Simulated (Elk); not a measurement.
Band table of W (bcc type), speed of light × 0.85

```yaml
crystal:
  lattice:
    - [-1.56764, 1.56764, 1.56764]
    - [1.56764, -1.56764, 1.56764]
    - [1.56764, 1.56764, -1.56764]
  atoms:
    - { symbol: W, position: [0.00000, 0.00000, 0.00000] }
```

The cell is held at a set volume and isn't relaxed, so it needn't be at zero pressure.

All numbers are LDA results (scalar-relativistic) from Elk 11.2.3 (with local patches), with a Γ-centred 17×17×17 k mesh, Fermi–Dirac smearing of 0.082 eV, R·Kmax = 7.5, lmax = 8, sphere radii W 2.44 bohr, no spin polarisation. Methods: all-electron APW+lo with Dirac cores.

This run: bcc, speed of light scaled by 0.85.

The speed of light is scaled for the sake of the experiment; factors under 1 make relativity stronger than in nature.

Spin–orbit coupling is left out of the bands (the Dirac cores keep it), which matters for the heavy atoms. Elk's basis wasn't converged run by run.

Path points, in fractions of the reciprocal vectors: Γ (0.000, 0.000, 0.000), H (0.500, -0.500, 0.500), N (0.000, 0.000, 0.500), P (0.250, 0.250, 0.250). The distance column jumps between branches of the path. Levels in eV from the Fermi level; bands 12 to 17, counted from the lowest band of the run. The gap is zero.

```
# k(1/Å) point b12 b13 b14 b15 b16 b17
0.000 Γ -11.02 -1.22 -1.22 -1.22 2.38 2.38
0.286 - -10.50 -1.25 -1.25 -0.98 1.61 2.65
0.573 - -9.06 -1.26 -1.26 -0.29 -0.13 3.27
0.859 - -7.07 -2.04 -0.91 -0.91 0.82 3.55
1.145 - -5.30 -3.71 0.00 0.00 2.23 3.10
1.431 - -4.98 -4.96 1.54 1.54 3.78 3.84
1.718 - -5.77 -5.66 3.69 3.69 5.05 6.26
2.004 H -6.04 -6.04 5.56 5.56 5.56 8.05
2.287 - -5.76 -5.67 3.32 3.35 5.66 8.00
2.571 - -5.18 -4.62 0.52 0.56 5.90 7.63
2.854 - -5.40 -2.99 -1.72 -0.15 6.23 6.53
3.138 - -6.41 -3.17 -1.00 1.17 4.70 6.51
3.421 N -6.87 -3.66 0.38 2.18 3.35 6.62
3.704 - -6.95 -3.47 -0.85 2.33 3.13 5.26
3.988 - -7.66 -2.95 -1.98 1.97 2.74 2.82
4.271 - -9.17 -2.20 -1.74 0.68 1.62 2.49
4.555 - -10.51 -1.50 -1.31 -0.72 1.96 2.40
4.838 Γ -11.02 -1.22 -1.22 -1.22 2.38 2.38
5.127 - -10.49 -1.47 -1.47 -0.62 2.18 2.18
5.417 - -9.08 -2.20 -2.20 1.16 2.11 2.11
5.706 - -7.13 -3.03 -3.03 2.46 2.46 3.98
5.995 - -5.02 -3.49 -3.49 2.97 2.97 7.36
6.284 - -3.47 -3.47 -3.29 3.39 3.39 6.49
6.574 P -3.12 -3.12 -3.12 3.54 3.54 4.94
6.863 - -4.26 -2.77 -2.77 3.35 3.35 5.76
7.152 - -4.72 -2.86 -2.86 2.98 2.98 6.94
7.441 - -3.69 -3.65 -3.65 2.98 2.98 7.90
7.731 - -4.79 -4.79 -1.15 3.63 3.63 8.65
8.020 - -5.70 -5.70 2.53 4.74 4.74 8.92
8.309 H -6.04 -6.04 5.56 5.56 5.56 8.05
10.045 P -3.12 -3.12 -3.12 3.54 3.54 4.94
10.295 - -3.89 -3.58 -2.33 3.29 3.51 5.83
10.546 - -5.33 -3.73 -1.27 2.77 3.44 7.75
10.796 - -6.46 -3.70 -0.16 2.34 3.38 7.32
11.047 N -6.87 -3.66 0.38 2.18 3.35 6.62
```

Timing: the Elk run behind this took 32 s (wall time) on one thread of Arm Neoverse V1. The command was `OMP_NUM_THREADS=1 elk`. The host was shared with other jobs, which can slow a run.
